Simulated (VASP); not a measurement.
The system is AlP.

```
Al P
1.0
     3.86657    0.00000    0.00000
    -1.93328    3.34855    0.00000
     0.00000    0.00000    6.35211
Al P
2 2
Direct
  0.33333 0.66667 0.00016
  0.66667 0.33333 0.50016
  0.33333 0.66667 0.37484
  0.66667 0.33333 0.87484
```

The cell was built by a generator and needn't be a form met in nature.

Base run:

- Program: VASP 6.6.1
- Functional: r2SCAN
- Potentials or basis: VASP PAW PBE potentials, release 64 (Al, P)
- Cutoff: 520 eV
- k mesh: 6 × 6 × 4
- Occupations: gaussian, width 0.01 eV
- Spin: no spin polarisation

Its results: band gap on the k mesh 2.30 eV, indirect (least direct gap 2.92 eV); pressure -0.3 GPa; largest force 0.003 eV/Å.

Problem. The run is repeated on the same cell with these changes: functional from r2SCAN to HSE06; k mesh from 6 × 6 × 4 to 6 × 6 × 2. What comes out?

Solution. Band gap on the k mesh 2.66 eV, indirect (least direct gap 3.21 eV); pressure -0.4 GPa; largest force 0.016 eV/Å.

Several settings changed at once, so the effect can't be laid on one alone.

Caveats: some runs use coarse meshes; the PAW data sets were made with another functional, which shifts forces and pressure a little.

A k mesh can miss the band edges.

Wall times with 4 atoms in the input: r2SCAN single point, 62 s; HSE06 single point, 10 min. They ran on one MPI rank of AMD EPYC 9R45 (Zen 5). Launch command: `mpirun -np 1 vasp_std > vasp.out`. The times give a sense of scale, and aren't a controlled comparison. The hosts were shared, so the times are rough.
